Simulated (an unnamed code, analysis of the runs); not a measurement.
# Twisting the rings, from 4,4'-bipyridine, rings twisted by 0 degrees, between Au (111) faces with adatoms

Does the conductance go as the squared cosine of the twist?

Main program and level: unnamed code; DFT PBE, plane waves, PAW; transmission of a junction between electrodes.

## (1) The structure

The cell holds 94 atoms: 74 Au, 2 N, 10 C and 8 H. Cell: a = 8.825 Å, b = 8.825 Å, c = 32.818 Å, α = 90.0°, β = 90.0°, γ = 60.0°. Electrodes: Au (111) 3x3 face with an adatom; the apex atoms were set 11.538 Å apart; the free molecule is c1cc(-c2ccncc2)ccn1. Regions: lower lead, 37 atoms (37 Au); bridge, 20 atoms (2 N, 10 C and 8 H); upper lead, 37 atoms (37 Au). The structure is stacked along c, and the current runs across the ab planes.

## (2) Transmission, twist 0 degree

The cell is now read as a scatterer between two semi-infinite leads, named by two sites one period apart. The scattering states in its self-consistent potential are matched to the leads' states at each energy. A mesh across the current samples the surface zone of the faces.

File input.yaml:

```yaml
crystal:
  lattice:
    - [8.8246926292, 0.0, 0.0]
    - [4.4123463146, 7.6424079975, 0.0]
    - [0.0, 0.0, 32.8176030934]
  atoms:
    - { symbol: Au, position: [0.722222222, 0.722222222, 0.0] }
    - { symbol: Au, position: [0.722222222, 0.055555556, 0.0] }
    - { symbol: Au, position: [0.722222222, 0.388888889, 0.0] }
    - { symbol: Au, position: [0.055555556, 0.722222222, 0.0] }
    - { symbol: Au, position: [0.055555556, 0.055555556, 0.0] }
    - { symbol: Au, position: [0.055555556, 0.388888889, 0.0] }
    - { symbol: Au, position: [0.388888889, 0.722222222, 0.0] }
    - { symbol: Au, position: [0.388888889, 0.055555556, 0.0] }
    - { symbol: Au, position: [0.388888889, 0.388888889, 0.0] }
    - { symbol: Au, position: [0.833333333, 0.833333333, 0.073185635] }
    - { symbol: Au, position: [0.833333333, 0.166666667, 0.073185635] }
    - { symbol: Au, position: [0.833333333, 0.5, 0.073185635] }
    - { symbol: Au, position: [0.166666667, 0.833333333, 0.073185635] }
    - { symbol: Au, position: [0.166666667, 0.166666667, 0.073185635] }
    - { symbol: Au, position: [0.166666667, 0.5, 0.073185635] }
    - { symbol: Au, position: [0.5, 0.833333333, 0.073185635] }
    - { symbol: Au, position: [0.5, 0.166666667, 0.073185635] }
    - { symbol: Au, position: [0.5, 0.5, 0.073185635] }
    - { symbol: Au, position: [0.944444444, 0.944444444, 0.14637127] }
    - { symbol: Au, position: [0.944444444, 0.277777778, 0.14637127] }
    - { symbol: Au, position: [0.944444444, 0.611111111, 0.14637127] }
    - { symbol: Au, position: [0.277777778, 0.944444444, 0.14637127] }
    - { symbol: Au, position: [0.277777778, 0.277777778, 0.14637127] }
    - { symbol: Au, position: [0.277777778, 0.611111111, 0.14637127] }
    - { symbol: Au, position: [0.611111111, 0.944444444, 0.14637127] }
    - { symbol: Au, position: [0.611111111, 0.277777778, 0.14637127] }
    - { symbol: Au, position: [0.611111111, 0.611111111, 0.14637127] }
    - { symbol: Au, position: [0.055555556, 0.055555556, 0.219556905] }
    - { symbol: Au, position: [0.055555556, 0.388888889, 0.219556905] }
    - { symbol: Au, position: [0.055555556, 0.722222222, 0.219556905] }
[... 7 lines left out ...]
    - { symbol: "N", position: [0.500000033, 0.499998024, 0.355110763] }
    - { symbol: C, position: [0.350069995, 0.568627736, 0.376711692] }
    - { symbol: C, position: [0.343455233, 0.571436684, 0.418929553] }
    - { symbol: C, position: [0.50000007, 0.499996059, 0.441003037] }
    - { symbol: C, position: [0.656544871, 0.42855613, 0.418929553] }
    - { symbol: C, position: [0.649929957, 0.431367111, 0.376711691] }
    - { symbol: C, position: [0.500000005, 0.499996208, 0.48581133] }
    - { symbol: C, position: [0.656556756, 0.428342213, 0.507884801] }
    - { symbol: C, position: [0.649917547, 0.431590668, 0.550102661] }
    - { symbol: "N", position: [0.500000012, 0.499998086, 0.571703602] }
    - { symbol: C, position: [0.350082525, 0.56840426, 0.550102691] }
    - { symbol: C, position: [0.343443249, 0.57165087, 0.507884829] }
    - { symbol: H, position: [0.23105406, 0.623538766, 0.358655293] }
    - { symbol: H, position: [0.217577967, 0.630255521, 0.434198221] }
    - { symbol: H, position: [0.78242215, 0.369736877, 0.434198179] }
    - { symbol: H, position: [0.768945915, 0.376457293, 0.358655264] }
    - { symbol: H, position: [0.782286563, 0.372170632, 0.492616169] }
    - { symbol: H, position: [0.768874275, 0.377742698, 0.568159055] }
    - { symbol: H, position: [0.231125812, 0.62225319, 0.568159161] }
    - { symbol: H, position: [0.21771343, 0.627821795, 0.492616223] }
[... 29 lines left out ...]
    - { symbol: Au, position: [0.611111111, 0.944444444, 0.926814365] }
    - { symbol: Au, position: [0.611111111, 0.277777778, 0.926814365] }
    - { symbol: Au, position: [0.944444444, 0.611111111, 0.926814365] }
    - { symbol: Au, position: [0.944444444, 0.944444444, 0.926814365] }
    - { symbol: Au, position: [0.944444444, 0.277777778, 0.926814365] }
    - { symbol: Au, position: [0.277777778, 0.611111111, 0.926814365] }
    - { symbol: Au, position: [0.277777778, 0.944444444, 0.926814365] }
    - { symbol: Au, position: [0.277777778, 0.277777778, 0.926814365] }
kpoints:
  mp_grid: { grid: [4, 4, 1] }
scf:
  occupations: { method: fermi_dirac, width: 0.1 }
hamiltonian:
  xc: pbe
output:
  transmission: { leads: [[85, 0]], e_range: [-0.7, 0.7], de: 0.035, kmesh: [4, 4] }
  dos: { projected: true, e_range: [-5, 4] }
  write_potential: true
  write_density: true
  volumetric_format: npy
```

Command:

```
$ dft run input.yaml --threads 16 --pin off --max-ram 61440MiB --backend cuda --events-out ev --progress --plain --runs-dir out
```

Numbers of over 12 decimals in the logs are rounded to 6 here.

Output:

```text
Engine: dft, aarch64-unknown-linux-gnu
Pseudopotentials: kind: paw
Pseudopotential: Au, paw, valence charge 19, recommended cutoff 420 eV (normal), Au.paw
Pseudopotential: N, paw, valence charge 5, recommended cutoff 420 eV (normal), N.paw
Pseudopotential: C, paw, valence charge 4, recommended cutoff 420 eV (normal), C.paw
Pseudopotential: H, paw, valence charge 1, recommended cutoff 420 eV (normal), H.paw
Functional definition: PBE
  parameter kappa = 0.804
  parameter beta = 0.066725
  exchange = pbe_x(kappa = kappa, mu = beta*pi^2/3)
  correlation = pbe_c(beta = beta)
[...]
Crystal: 94 atoms, lattice volume = 2213.282 Å³
Basis set: ecut = 420 eV, 43267 PW (Γ)
Bands: 879, of which v1, the nominal top of the filled ones, is band 732 counted from 1 (731 counted from 0)
Symmetry: 1 space group operations
Space group: P1 (ITA 1), of the structure as read, at distance tolerance 1.3e-4 Å
k-points: 10 of 16 (time reversal used)
Non-local potential: Au, projectors of the file, l = 0: 3, l = 1: 2, l = 2: 2, l = 3: 1
Non-local potential: N, projectors of the file, l = 0: 2, l = 1: 2, l = 2: 1
Non-local potential: C, projectors of the file, l = 0: 2, l = 1: 2, l = 2: 1
Non-local potential: H, projectors of the file, l = 0: 2, l = 1: 1
PAW form: soft (Blöchl's): semilocal exchange-correlation on the pseudo side does not see the compensation charge
PAW one-centre angular grid: Au, 590 points (default); XC on 64 Gauss nodes
PAW one-centre angular grid: N, 110 points (default); XC on 64 Gauss nodes
PAW one-centre angular grid: C, 110 points (default); XC on 64 Gauss nodes
PAW one-centre angular grid: H, 110 points (default); XC on 64 Gauss nodes
Initial density: superposition of atomic densities (neutral atoms: chi_scale 0, normalization atom), corrected by the library's trained network
Initial wavefunctions: pseudopotential atomic-orbital guess
[...]
Functional: x = pbe(κ = 0.804, μ = 0.219515), c = pbe(β = 0.066725)
SCF iter   1: F=—  HF=-976448.471021 eV  |F-HF|=—  |Δ(HF+E_count)|=         —  Δρ=4.10e-3  dr2=8.85e0  ethr=1.77e-3  ⟨swp⟩=5.6  Hψ=32069  notcnv=0  defer=781
preconditioner: auto → LDOS  [metal: Δε(μ)=0.057 eV  Ē_g=9.188 eV  σ=0.100 eV  W_gap=0.14  n_scr=638 (ndim 8)  ℏωp=23.3 eV  f_vac=0.318  D(μ)=30.93/eV (n_scr^D=148)  β→1.0]
SCF iter   2: F=—  HF=-976450.513554 eV  |F-HF|=—  |Δ(HF+E_count)|=    2.04e0  Δρ=1.16e-2  dr2=5.47e1  ethr=6.04e-4  ⟨swp⟩=2.2  Hψ=14794  notcnv=0  defer=1034  recentre
SCF iter   3: F=—  HF=-976448.150514 eV  |F-HF|=—  |Δ(HF+E_count)|=    2.36e0  Δρ=2.59e-3  dr2=2.65e0  ethr=6.04e-4  ⟨swp⟩=2.0  Hψ=14794  notcnv=0  defer=989
SCF iter   4: F=—  HF=-976447.884850 eV  |F-HF|=—  |Δ(HF+E_count)|=   2.66e-1  Δρ=1.36e-3  dr2=1.85e-1  ethr=1.81e-4  ⟨swp⟩=2.0  Hψ=10188  notcnv=0  defer=1006
SCF iter   5: F=—  HF=-976447.876316 eV  |F-HF|=—  |Δ(HF+E_count)|=   8.53e-3  Δρ=3.42e-4  dr2=2.68e-2  ethr=1.26e-5  ⟨swp⟩=2.0  Hψ=12162  notcnv=0  defer=1006
SCF iter   6: F=—  HF=-976447.886884 eV  |F-HF|=—  |Δ(HF+E_count)|=   1.06e-2  Δρ=2.96e-4  dr2=1.12e-2  ethr=1.83e-6  ⟨swp⟩=2.0  Hψ=12132  notcnv=0  defer=1006
[...]
SCF iter  10: F=—  HF=-976447.878072 eV  |F-HF|=—  |Δ(HF+E_count)|=   2.09e-6  Δρ=5.86e-6  dr2=7.34e-6  ethr=2.93e-9  ⟨swp⟩=2.0  Hψ=12073  notcnv=0  defer=1004
SCF iter  11: F=—  HF=-976447.878072 eV  |F-HF|=—  |Δ(HF+E_count)|=   1.79e-7  Δρ=1.61e-6  dr2=1.65e-7  ethr=5.01e-10  ⟨swp⟩=2.0  Hψ=12093  notcnv=0  defer=1004
SCF iter  12: F=-976447.878072 eV  HF=-976447.878072 eV  |F-HF|=2.33e-10  |Δ(HF+E_count)|=   9.78e-9  Δρ=3.57e-7  dr2=3.36e-9  ethr=6.83e-12  ⟨swp⟩=13.2  Hψ=35995  notcnv=0
SCF 1 converged in 12 iterations: F = -976447.878072 eV  dr2 = 3.36e-9
  greatest PAW one-centre occupation: 1.000 electrons in one spin orbital (limit 2), on the Au atom at site 32 (counted from 0), in its partial waves of l = 0
transmission: 50 of 500 steps passed
transmission: 103 of 500 steps passed
[...]
transmission: 450 of 500 steps passed
[...]
SCF converged after 12 iterations
[...]
--- Transmission ---
  basis      : 595 plane waves across, 50 finite elements along
  points     : 10, standing for a mesh of 4 x 4
  on the GPU : 10 of these points
  filling    : by the input's occupations and mesh, since the crystals that have channels conduct as metals do. If one of these is a semiconductor, that mesh has misplaced its level
  energies   : 41 from -0.700000 to 0.700000 eV about the Fermi level, 0.035000 eV apart; the leads are filled to 0.000000 eV, and channels, transmission and decay are at 0.000000 eV
  crystal 0  : Au9, at the sites [85, 0], period 2.4018 Å, over 19.21 Å; its Hamiltonian steps by up to 22.6 meV
    offset         : up to 0.0000 Å between an atom of the period and one for which it stands
    filled         : 1.2 meV over the level at which it is neutral
    channels       : 7.687500e0 a spin
    conductance    : 8.8263e14 S/m² at 300 K; may be off by some 0.0 % by where its bands' edges are placed, 11.4 % from the k-mesh, 0.0 % from the distance to neutral
  junction   : crystal 0 to crystal 0, -0.50 to 29.91 Å
    transmission   : 1.237805e-2 a spin
    conductance    : 1.8586e12 S/m² at 300 K (1.7887e12 on every other point, 2.0481e12 on every other energy)
    error estimate : 10.2 % from the energy spacing and 19.8 % from band edges of the leads and from resonances (wavevectors taken as independent; lower de), 8.9 % from the k-mesh, 63.8 % from the steps of its leads' Hamiltonians or their offsets (lay more layers), 1.6 % from the distance to neutral
    resistance     : 5.3692e-1 Ω µm² beyond half of each lead's own
```

Run time: 2.9 min. Hardware: 1 × NVIDIA GB200 with 16 threads of Arm Neoverse V2, shared host; peak memory 18 GiB.

In the SCF lines HF is the Harris–Foulkes energy and dr2 the Hartree energy of the density residual, in eV; the loop may stop once dr2 is under the threshold and the program's other checks hold. Hψ counts applications of the Hamiltonian.

This step gave:

| Property | Result |
| --- | --- |
| energy at zero smearing | -976447.3688 eV |
| transmission at the energy nearest the Fermi level, one spin | 0.01238 |
| step of the lead's Hamiltonian | 22.6 meV |
| conductance of the junction | 0.01618 G₀ |
| conductance of the bulk lead, a 3×3 cell, mean over the mesh | 7.683 G₀ |
| channels of the bulk lead, one spin, mean over the mesh | 7.688 |

The transmission, one spin by energy, zero at the Fermi level:

```csv
energy (eV),"transmission, one spin"
-0.700,8.5e-4
-0.630,9.7e-4
-0.560,0.00118
-0.490,0.00156
-0.420,0.00164
-0.350,0.00175
-0.315,0.00195
-0.245,0.00257
-0.175,0.00356
-0.105,0.00532
-0.035,0.00896
0.000,0.0124
0.035,0.0181
0.105,0.0535
0.175,0.454
0.210,0.825
0.245,0.272
0.315,0.0443
0.350,0.0263
0.420,0.0129
0.490,0.00794
0.560,0.00559
0.630,0.00428
0.700,0.00349
```

The open channels of the lead, one spin by energy, zero at the Fermi level:

energy (eV), open channels of the lead, one spin and a bar from the least value:
```
   -0.700       5.69 
   -0.630       5.81 ##
   -0.560       5.81 ##
   -0.490       5.81 ##
   -0.420       6.56 #############
   -0.350       6.56 #############
   -0.315       7.31 ########################
   -0.245       7.69 ##############################
   -0.175       7.69 ##############################
   -0.105       7.69 ##############################
   -0.035       7.69 ##############################
    0.000       7.69 ##############################
    0.035       7.69 ##############################
    0.105       7.69 ##############################
    0.175       7.69 ##############################
    0.245       7.31 ########################
    0.315       7.31 ########################
    0.350       7.31 ########################
    0.420       7.31 ########################
    0.490       7.31 ########################
    0.560       7.31 ########################
    0.630       7.31 ########################
    0.700       7.31 ########################
```

The planar mean of the electrostatic potential energy, less the Fermi level oscillates, so the rows of the table below give means over windows of 2.33 Å about each position, cut where the curve ends. Its maxima inside the range that stand out by 2 % of the span (Å: eV): 1.3: 0.671, 3.5: 0.726, 6.1: 0.711, 8.6: 3.17, 10.6: 3.84, 13.0: 2.32, 15.2: 2.48, 17.5: 2.19, 19.7: 3.82, 21.7: 3.19, 24.4: 0.935, 26.8: 0.925, 29.2: 0.886, 31.7: 0.896. Its minima: 2.3: -16.1, 4.8: -16.2, 7.1: -16.0, 9.6: 2.46, 12.4: 0.540, 14.0: 0.135, 16.5: 0.159, 18.2: 0.503, 21.0: 2.44, 23.3: -15.7, 25.5: -16.1, 28.1: -15.8, 30.3: -16.1.

Planar mean of the electrostatic potential energy, less the Fermi level against z; means over each step:

```csv
z (Å),"planar mean of the electrostatic potential energy, less the Fermi level (eV)"
1.17,-7.58
3.50,-7.62
5.83,-7.56
8.16,-4.00
10.48,2.99
12.82,1.09
15.14,1.30
17.48,1.03
19.80,2.92
22.13,-3.10
24.46,-7.53
26.80,-7.58
29.12,-7.61
31.45,-7.63
```

By hand: the program gives 1.8586 × 10^12 S/m² over the cell's cross-section of 67.44 Å² = 6.744 × 10^-19 m², so one cell conducts 1.253 × 10^-6 S. Divided by G0 = 2e²/h = 7.748 × 10^-5 S this is 0.0162 G0, a resistance of 798 kΩ.

The conductance is 0.0162 G₀; the transmission at the nearest energy alone would give 0.0124 G₀, so T(E) varies within the thermal window. The value hangs on where a semilocal functional puts the molecule's levels, which is known only roughly. The lead's Hamiltonian steps by 22.6 meV, which the program lets pass, though it counts in the error estimate. The largest term of the program's error estimate is 64 %, from the steps of its leads' Hamiltonians or their offsets.

## (3) Conductance and thermopower from T(E)

This step: Landauer integrals over the computed T(E), interpolated linearly between its energies (analysis of the runs above).

Conductance and thermopower are moments of T(E) over the thermal window; sliding the window along E stands for a gate that leaves T(E) rigid.

This step gave:

```
conductance at 300 K, interpolated from T(E) : 0.01669 G₀
thermopower at 300 K                         : -128.0 μV/K
Lorenz number over L0                        : 1.851
```

T(E) held rigid; rough near sharp steps of T(E). Conductance at 300 K against shift of the leads' level:

```csv
shift of the leads' level (eV),conductance at 300 K (G₀)
-0.350,0.00183
-0.300,0.00214
-0.250,0.00261
-0.200,0.00330
-0.150,0.00436
-0.100,0.00610
-0.050,0.00935
0.000,0.0167
0.050,0.0374
0.100,0.104
0.150,0.277
0.200,0.443
0.250,0.313
0.300,0.123
0.350,0.0449
```

T(E) held rigid; rough near sharp steps of T(E). Table of thermopower at 300 K by shift of the leads' level:

```csv
shift of the leads' level (eV),thermopower at 300 K (μV/K)
-0.350,-18.4
-0.300,-26.8
-0.250,-32.8
-0.200,-38.9
-0.150,-47.4
-0.100,-62.2
-0.050,-88.0
0.000,-128
0.050,-165
0.100,-159
0.150,-96.2
0.200,-7.76
0.250,83.4
0.300,150
0.350,161
```

The two levels move by half the bias each and T(E) is held rigid. Table of current from the zero-bias T(E) by bias:

```csv
bias (V),current from the zero-bias T(E) (μA)
0.000,0
0.100,0.146
0.200,0.424
0.300,1.14
0.400,2.61
0.500,4.18
0.600,5.00
0.700,5.30
0.800,5.43
```

By hand, Mott's formula: S = −(π²k²T/3e) d ln T/dE, and π²k²T/3e = 7.33 μV/K × eV at 300 K. The computed T is 0.00680 at -0.070 eV and 0.0296 at +0.070 eV, so d ln T/dE ≈ 10.5 per eV and S ≈ -77.0 μV/K, against -128 from the integrals. The two differ since ln T is not straight over the thermal window.

The thermopower is -128 μV/K. The Lorenz ratio is 1.85, where the Wiedemann-Franz law gives 1. These values rest on a semilocal level alignment and on the mesh across the current. Moving the level by up to 0.1 eV either way gives -165 to -62 μV/K.

(Part 1 of 3 ends here.)

[Logs are printed without paths, hosts, clocks, repeated set-up lines and the standing remarks that a program may print on its own settings, such as how far it seeks lower states.]

[Hosts, paths, dates, database ids (printed as entryN), source tags and the programs' standing remarks are cut or masked in the printed files.]
